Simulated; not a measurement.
The elements of this relaxed trial crystal are hidden behind letters.

```
lattice vectors (Å)
   1.5517    0.8959   12.5269
  -1.5517    0.8959   12.5269
   0.0000   -1.7917   12.5269
fractional positions
X 0.2018 0.2018 0.2018
X 0.7982 0.7982 0.7982
Z 0.0000 0.0000 0.0000
Z 0.6014 0.6014 0.6014
Z 0.3986 0.3986 0.3986
Q 0.3007 0.3007 0.3007
Q 0.9029 0.9029 0.9029
Q 0.5000 0.5000 0.5000
Q 0.0971 0.0971 0.0971
Q 0.6993 0.6993 0.6993
```

Theory: DFT PBE, scalar-relativistic, plane waves, PAW. Cutoff 420 eV, Γ-centred 12×12×12 mesh (10-atom cell), Gaussian smearing of 0.02 eV, no spin polarisation.

* Space group: R-3m (No. 166)
* Conventional cell: a = 3.103 Å, c = 37.581 Å
* Volume per atom: 10.45 Å³
* Density: 5.87 g/cm³
* Formation energy: −0.716 eV/atom
* Gap on the 12×12×12 mesh of the 10-atom cell: 0.82 eV

Energies are uncorrected and count from the elements' standard states at the same level.

Question: X is a d-block element of period 4, Z is a p-block element of period 4 and Q is a p-block element of period 2. Which elements are they?

Answer: X = Sc, Z = Ga, Q = N, so the formula is Sc2Ga3N5. Density times volume gives a mean mass of 5.87 × 10.45/1.6605 = 36.9 u per atom, and this set has 36.9 u. Sc is surrounded by 6 N at 2.21–2.23 Å, 3 Ga at 3.07 Å and 9 Sc at 3.10–3.19 Å; around Ga on a site of symmetry -3m lie 6 N at 2.17 Å; N on a site of symmetry 3m is surrounded by 6 Ga at 2.17 Å; 3 more sites not described. Other sets within the hints have nearly the same mass, so mass alone doesn't settle it; this one was computed.

Kohn–Sham gaps at this level usually fall short of measured ones. Symmetry constrained the relaxation, so the result can be a saddle point.

Wall-clock times with 10 atoms in the input, where recorded: PBE single point (2 runs), 4.2 to 14 s each; PBE cell relaxation (2 runs), 33 to 57 s each. They ran on 4 threads of Intel Xeon Platinum 8259CL (Skylake/Cascade Lake). Launch command: `dft run input.yaml --threads 4 --pin off --max-ram 8192MiB --backend cpu --events-out ev --progress --plain --runs-dir out`. The times give a sense of scale, and aren't a controlled comparison. The hosts were shared, and the program was a development build.
